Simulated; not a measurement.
Method: DFT PBE, scalar-relativistic, plane waves, PAW. All cells share a 420 eV cutoff and Γ-centred k meshes spaced at most about 0.3 Å⁻¹ (about 0.25 or finer for metals, 2π included). No spin polarisation.

Temperature and zero-point effects are left out.

Compare these two cells of La2Y2O, each relaxed at this level.

A.

```yaml
crystal:
  lattice:
    - [-2.40021, 2.40021, 5.87467]
    - [2.40021, -2.40021, 5.87467]
    - [2.40021, 2.40021, -5.87467]
  atoms:
    - { symbol: La, position: [0.22824, 0.22824, 0.00000] }
    - { symbol: La, position: [0.77176, 0.77176, 0.00000] }
    - { symbol: Y, position: [0.50000, 0.00000, 0.50000] }
    - { symbol: Y, position: [0.00000, 0.50000, 0.50000] }
    - { symbol: O, position: [0.00000, 0.00000, 0.00000] }
```

B.

```yaml
crystal:
  lattice:
    - [-2.64389, 2.64389, 4.90634]
    - [2.64389, -2.64389, 4.90634]
    - [2.64389, 2.64389, -4.90634]
  atoms:
    - { symbol: La, position: [0.00000, 0.50000, 0.50000] }
    - { symbol: La, position: [0.50000, 0.00000, 0.50000] }
    - { symbol: Y, position: [0.76429, 0.76429, 0.00000] }
    - { symbol: Y, position: [0.23571, 0.23571, 0.00000] }
    - { symbol: O, position: [0.00000, 0.00000, 0.00000] }
```

Question: Which arrangement of the elements on these sites is preferred, and by what margin?

Answer: B is lower, by 23 meV/atom. The two share one framework of sites and differ in which element sits where. A has space group I4/mmm (No. 139), 27.1 Å³/atom and no gap on its mesh; B has space group I4/mmm (No. 139), 27.4 Å³/atom and no gap. Counting La or Y atoms around O (for each partner element, those within 1.25 times its shortest distance or 1.15 times the sum of covalent radii, where it is the nearest in units of that sum or under 1.3), A and B both have O 6. In A, La is surrounded by 1 O at 2.68 Å, 4 La at 3.43 Å, 4 Y at 3.60 Å and 4 Y at 3.99 Å; Y is surrounded by 2 O at 2.40 Å, 4 Y at 3.39 Å, 4 La at 3.60 Å and 4 La at 3.99 Å; O is surrounded by 4 Y at 2.40 Å and 2 La at 2.68 Å. In B, La has 2 O at 2.64 Å, 8 Y at 3.51–3.70 Å and 4 La at 3.74 Å; around Y lie 1 O at 2.31 Å, 8 La at 3.51–3.70 Å and 4 Y at 3.75 Å; O is surrounded by 2 Y at 2.31 Å and 4 La at 2.64 Å. Both come from invented guesses.

The k mesh leaves some 4 meV/atom of noise in the energy of each metallic cell. Cells relaxed within their symmetry can be saddle points.
